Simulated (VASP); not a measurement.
Wanted: the native input for a VASP 6.6.1 run.

```yaml
Task: single point
Functional: r2SCAN
Potentials_or_basis: VASP PAW PBE potentials, release 64 (Y_sv, Sb)
Cutoff: 520 eV
k_mesh: 6 × 6 × 6
Occupations: gaussian, width 0.01 eV
Spin: no spin polarisation
Dipole_correction: no
Further_INCAR_settings: ALGO = Normal; EDIFF = 1e-06; NBANDS = 15
```

YSb:

```
Y Sb
1.0
     0.00000    3.45647    3.46826
     3.45647    0.00000    3.46826
     3.45647    3.45647    0.00000
Y Sb
1 1
Direct
  0.00000 0.00000 0.00000
  0.25000 0.25000 0.25000
```

The cell was built by a generator and needn't be a form met in nature.

The cell isn't the ideal one: biaxial_xy strain -0.3%.

The input as run:

POSCAR

```
YSb
1.0
    0.0000000000      3.4564675875      3.4682596704
    3.4564675875      0.0000000000      3.4682596704
    3.4564675875      3.4564675875      0.0000000000
Y Sb
1 1
Direct
    0.0000000000      0.0000000000      0.0000000000
    0.2500000000      0.2500000000      0.2500000000
```

INCAR.step1

```
PREC     = Accurate       # precision mode
ENCUT    = 520            # plane-wave cutoff, eV
ISMEAR   = 0              # smearing method
SIGMA    = 0.01           # smearing width, eV
LREAL    = F              # projectors in reciprocal space
LASPH    = T              # aspherical terms in the spheres
NELM     = 100            # most SCF steps
NBANDS   = 15             # bands
GGA      = PE             # functional
ALGO     = Normal         # electronic algorithm
EDIFF    = 1E-4           # SCF threshold, eV
LWAVE    = T              # write WAVECAR
LCHARG   = F              # write CHGCAR
```

INCAR.step2

```
PREC     = Accurate       # precision mode
ENCUT    = 520            # plane-wave cutoff, eV
EDIFF    = 1E-6           # SCF threshold, eV
ISMEAR   = 0              # smearing method
SIGMA    = 0.01           # smearing width, eV
LREAL    = F              # projectors in reciprocal space
LASPH    = T              # aspherical terms in the spheres
NELM     = 100            # most SCF steps
ALGO     = Normal         # electronic algorithm
ISIF     = 2              # what is computed and relaxed
LWAVE    = F              # write WAVECAR
LCHARG   = F              # write CHGCAR
METAGGA  = R2SCAN         # meta-GGA
LMIXTAU  = T            
NBANDS   = 15             # bands
ISTART   = 1
```

KPOINTS

```
Automatic mesh
0
Gamma
  6 6 6
```

Potentials or basis: VASP PAW PBE potentials, release 64 (Y_sv, Sb).

Launch:

```bash
$ cat potpaw_PBE.64/Y_sv/POTCAR potpaw_PBE.64/Sb/POTCAR > POTCAR
$ cp INCAR.step1 INCAR
$ mpirun -np 1 vasp_std > vasp.out
$ cp INCAR.step2 INCAR
$ mpirun -np 1 vasp_std > vasp.out
```

It gave:

The pressure is 0.3 GPa and the band gap on the k mesh is 1.72 eV, direct.

Caveat: the PAW data sets were made with another functional, which shifts forces and pressure a little; spin-orbit coupling is left out, which moves the levels of the heavy elements.

Wall time 69 s on 1 thread of Intel(R) Xeon(R) 6975P-C (Granite Rapids), with other jobs on the host, peak memory 0.24 GiB.
